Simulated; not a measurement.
Competing defect configurations in rocksalt LiCl, charge 0

Calculated with an electronic-structure code (density functional theory, PAW, plane waves); no spin–orbit coupling unless a column names it. Supercell Cl32Li30Cu2, charge 0, a = 10.133 Å, b = 10.133 Å, c = 10.133 Å, α = 90.00°, β = 90.00°, γ = 90.00°, the single k point (¼, ¼, ¼) without its symmetry partners. All starts hold the same atoms, so total energies compare directly. Each was relaxed with PBEsol in a fixed cell; other functionals are single points on PBEsol atoms.

Starts (places in fractions of the cell):
- start 1: Cu started on a Li site and Cu started on a Li site, 3.58 Å apart on the ideal sites at (0.500, 0.500, 0.500; 0.250, 0.250, 0.500)
- start 2: Cu started on a Li site and Cu started on a Li site, 6.20 Å apart on the ideal sites at (0.500, 0.500, 0.500; 0.250, 0.250, 0.000)
- start 3: Cu started on a Li site and Cu started on a Li site, 8.78 Å apart on the ideal sites at (0.500, 0.500, 0.500; 0.000, 0.000, 0.000)
- start 4: Cu started on a Li site and Cu started on a Li site, 5.07 Å apart on the ideal sites at (0.500, 0.500, 0.500; 0.000, 0.500, 0.500)

Task: Which start is likely to end lowest, and by about how much?

Result: PBEsol: start 4, by 0.05 eV over the next; r²SCAN: start 4, by 0.04 eV over the next; HSE06: start 4, by 0.03 eV over the next.

```
  start  PBEsol energy above the lowest (eV)  r²SCAN energy above the lowest (eV)  HSE06 energy above the lowest (eV)  moment (μB; PBEsol, HSE06)        nearest atoms at the end (Å)
start 1                                 0.05                                 0.04                                0.03                 0 (no spin)  Cl 2.49, Cl 2.49, Cl 2.52, Cl 2.53
start 2                                 0.05                                 0.05                                0.03                 0 (no spin)  Cl 2.51, Cl 2.51, Cl 2.51, Cl 2.52
start 3                                 0.05                                 0.05                                0.03                 0 (no spin)  Cl 2.51, Cl 2.51, Cl 2.51, Cl 2.52
start 4                                 0.00                                 0.00                                0.00                 0 (no spin)  Cl 2.51, Cl 2.51, Cl 2.51, Cl 2.52
```

The functionals agree on the lowest. The two lowest structures lie within 0.03 eV by HSE06, inside the errors of such a cell. In start 4 the two lie half a cell apart, so each meets a partner on both sides. By HSE06, against the pair started farthest apart (start 3), the nearest (start 1) lies 0.00 eV higher, and the lowest (start 4) binds by 0.03 eV; the far pair isn't yet free of its partner and images.

Nearest atoms count from the first placed atom, else from the first vacant site. Each end is a point of small forces, not tested as a minimum, and a lower structure may exist that no start reached.

Wall-clock times with 64 atoms in the input: PBEsol relaxation (4 runs), 22 to 32 s each; r2SCAN single point (4 runs), 39 to 41 s each; HSE06 single point (4 runs), 3.9 min each. They ran on 7 threads of Arm Neoverse V2. Launch command: `dft run in.yaml --threads 7 --pin off --max-ram 13300MiB --runs-dir r --events-out ev --progress --plain`. The times give a sense of scale, and aren't a controlled comparison. The hosts were shared, and the program was a development build.
